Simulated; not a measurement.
The elements of this relaxed trial crystal are hidden behind letters.

```
lattice vectors (Å)
   2.9072    1.6785    2.8616
  -2.9072    1.6785    2.8616
   0.0000   -3.3570    2.8616
fractional positions
X 0.5000 0.5000 0.5000
Z 0.2181 0.2181 0.2181
Z 0.7819 0.7819 0.7819
Q 0.0000 0.0000 0.0000
Q 0.5000 0.5000 0.0000
Q 0.0000 0.5000 0.5000
Q 0.5000 0.0000 0.5000
```

Level of theory: DFT PBE, scalar-relativistic, plane waves, PAW. The final run on the 7-atom cell used 420 eV, a Γ-centred 12×12×12 mesh, 0.10 eV smearing and collinear spin.

- Space group: R-3m (No. 166)
- Conventional cell: a = 5.814 Å, c = 8.585 Å
- Volume per atom: 11.97 Å³
- Density: 3.62 g/cm³
- Energy over the elements: −2.25 eV/atom
- Gap on the 12×12×12 mesh of the 7-atom cell: 0 eV (a metal)
- Net moment per atom: 0.14 μB

Energies are uncorrected and count from the elements' standard states at the same level.

Question: X is an s-block element of period 3, Z is a d-block element of period 4 and Q is a p-block element of period 2. Which elements are they?

Answer: X = Na, Z = Ti, Q = O, so the formula is NaTi2O4. Density times volume gives a mean mass of 3.62 × 11.97/1.6605 = 26.1 u per atom, and this set has 26.1 u. Na is surrounded by 6 O at 2.21 Å, 2 Ti at 2.42 Å and 6 Ti at 3.39 Å; around Ti lie 4 O at 1.87–1.95 Å, 1 Na at 2.42 Å and 3 Na at 3.39 Å; O on a site of symmetry -3m has 2 Ti at 1.87 Å; 1 more site not described. Other sets within the hints have nearly the same mass, so mass alone doesn't settle it; this one was computed.

In such compounds of Ti a zero gap at this level may well be an artefact, since no Hubbard U is applied. The magnetic state reached may not be the lowest. Symmetry constrained the relaxation, so the result can be a saddle point.

Wall time of the runs with 7 atoms in the input, where recorded: PBE single point, 23 s; PBE cell relaxation (2 runs), 2.7 to 3.8 min each. They ran on one thread of Arm Neoverse V2. Launch command: `dft run input.yaml --threads 1 --pin off --max-ram 2560MiB --backend cpu --events-out ev --progress --plain --runs-dir out`. Each time covers all that its run computed. The hosts were shared with other jobs. The program was a development build.
